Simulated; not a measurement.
Crystal: CuO.

```xyz
4
Lattice="3.1795 0.0000 0.0000 -1.5898 2.7536 0.0000 0.0000 0.0000 4.4315" Properties=species:S:1:pos:R:3 pbc="T T T"
Cu    0.0000    0.0000    0.0000
Cu    0.0000    0.0000    2.2157
O     0.0000    1.8357    1.1079
O     1.5898    0.9179    3.3236
```

Measurements of this composition are mostly on another form, of space group No. 15.

| Quantity | Value |
| --- | --- |
| Program | unnamed code |
| Task | single point |
| Functional | PBE |
| Potentials or basis | all-electron LAPW, scalar-relativistic |
| Cutoff | 411 eV (chosen from the basis error) |
| Basis error allowed | 0.001 eV/atom |
| k mesh | 10 × 10 × 6 |
| Occupations | fermi-dirac, width 0.05 eV |
| Spin | no spin polarisation |

On this cell: pressure 6.2 GPa; largest force under 0.003 eV/Å; band gap on the k mesh none (metal or under the smearing width).

The same run follows on a disturbed copy (atoms moved at random, drawn with an rms of 0.05 Å):

```
Cu O
1.0
     3.17953    0.00000    0.00000
    -1.58977    2.75356    0.00000
     0.00000    0.00000    4.43149
Cu O
2 2
Direct
  0.01436 0.01355 0.00438
  0.97942 0.99493 0.49380
  0.33283 0.66080 0.25024
  0.65334 0.31795 0.74586
```

**Question.** What does the disturbed cell give?

**Answer.** The energy (extrapolated to zero smearing) moves by +7.5 meV/atom; pressure 6.7 GPa; largest force 1.064 eV/Å; band gap on the k mesh none (metal or under the smearing width).

Forces on the atoms (eV/Å):
```
Cu   0.114 -0.117 -1.051
Cu   0.002 -0.200  1.044
O   -0.084  0.149 -0.060
O   -0.032  0.168  0.067
```

Stress tensor (GPa, compression positive):
```
-9.49 -0.34 -0.39
-0.34 -8.37 -0.02
-0.39 -0.02 37.95
```

Caveats: the run has no spin polarisation; semilocal functionals often make such compounds metallic where correlation or magnetic order opens a gap, which also shifts bond lengths.

Cost: of two timed runs behind this (PBE single point; inputs of 4 atoms), the shorter needed 57 s of wall time and the longer 6.4 min, on 2 threads of AMD EPYC (Zen 3). Launch command: `dft run input.yaml --threads 2 --pin off --max-ram 6144MiB --backend cpu --events-out ev --progress --plain --runs-dir out`. The hosts were shared, and the program was a development build.
